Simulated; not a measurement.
Cu Kα1 powder pattern (kinematic, no thermal factors).
| 2θ (°) | relative intensity |
| --- | --- |
| 18.77 | 1 |
| 20.78 | 1 |
| 25.93 | 2 |
| 32.46 | 2 |
| 32.86 | 83 |
| 33.06 | 82 |
| 38.07 | 52 |
| 38.33 | 100 |
| 45.30 | 1 |
| 55.05 | 16 |
| 55.13 | 65 |
| 55.60 | 16 |
| 57.22 | 1 |
| 65.51 | 11 |
| 65.63 | 11 |
| 65.74 | 22 |
| 66.11 | 22 |
| 68.89 | 15 |
| 69.37 | 15 |
| 81.42 | 5 |
| 82.08 | 9 |

The pattern is computed from a structure relaxed with the program, DFT PBE, scalar-relativistic, plane waves, PAW. No spin polarisation. Its elements are Cd, O, Zn.

Problem. Give the structure.

Solution. ZnCd₅O₆.
Space group Pmmm (No. 47). a = 3.303 Å, b = 4.724 Å, c = 10.001 Å, α = 90.00°, β = 90.00°, γ = 90.00°
```csv
atom,site,symmetry,x,y,z
Zn,1c,mmm,0.0000,0.0000,0.5000
Cd,2q,mm2,0.0000,0.0000,0.8272
Cd,1f,mmm,0.5000,0.5000,0.0000
Cd,2t,mm2,0.5000,0.5000,0.3390
O,2r,mm2,0.0000,0.5000,0.8313
O,1b,mmm,0.5000,0.0000,0.0000
O,2s,mm2,0.5000,0.0000,0.3521
O,1g,mmm,0.0000,0.5000,0.5000
```

A pattern alone doesn't exclude other cells with like lines; this is the one computed.

Another cell of ZnCd5O6 relaxed alike, in P-4m2, lies 28 meV/atom lower, so this cell isn't the stable form at this level.

It was reached by relaxing an invented guess, and it needn't be the stable form of this composition.

Wall times with 12 atoms in the input, where recorded: PBE single point, 6.4 min; PBE cell relaxation (2 runs), 7.9 to 8.8 min each. They ran on one thread of AMD EPYC (Zen 3). Launch command: `dft run input.yaml --threads 1 --pin off --max-ram 2560MiB --backend cpu --events-out ev --progress --plain --runs-dir out`. Each time covers all that its run computed. The hosts were shared, and the program was a development build.
